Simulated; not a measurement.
**MnAl: single point with the program**

System: MnAl (CsCl type), 2 atoms in the cell.

Input (lattice in Å, positions in fractions of it)
```yaml
crystal:
  lattice:
    - [2.94, 0, 0]
    - [0, 2.94, 0]
    - [0, 0, 2.94]
  atoms:
    - { symbol: Mn, position: [0, 0, 0] }
    - { symbol: Al, position: [0.5, 0.5, 0.5] }
kpoints:
  mp_grid: { grid: [8, 8, 8] }
hamiltonian:
  xc: pbe
  pseudopotentials: { kind: paw, source: dft }
scf:
  occupations: { method: fermi_dirac, width: 0.1 }
  convergence: { dr2_threshold: "1e-10 eV" }
  max_iter: 300
output:
  forces: true
  stress: true
  eigenvalues: true
```

All numbers below come from PBE, plane waves, PAW datasets (earlier set, tuned by hand).

What the run gave

```
Plane-wave cutoff used : 900 eV
Pressure               : -3.90 GPa
Smearing term TS       : 68.2 meV/atom
Valence electrons      : 26
Irreducible k-points   : 35
CPU time               : about 5 core-seconds on a shared host
```

Stress tensor in GPa, compression positive:
```
-3.90  0.00  0.00
 0.00 -3.90  0.00
 0.00  0.00 -3.90
```

The stress includes the program's correction for the finite plane-wave basis.

This cubic structure is a model: it isn't the usual form of the substance at ambient conditions, and such phases are metastable or hypothetical. The k-mesh is modest, so these values aren't fully converged in k. Spin polarisation is left out, and a magnetic state may lie lower.
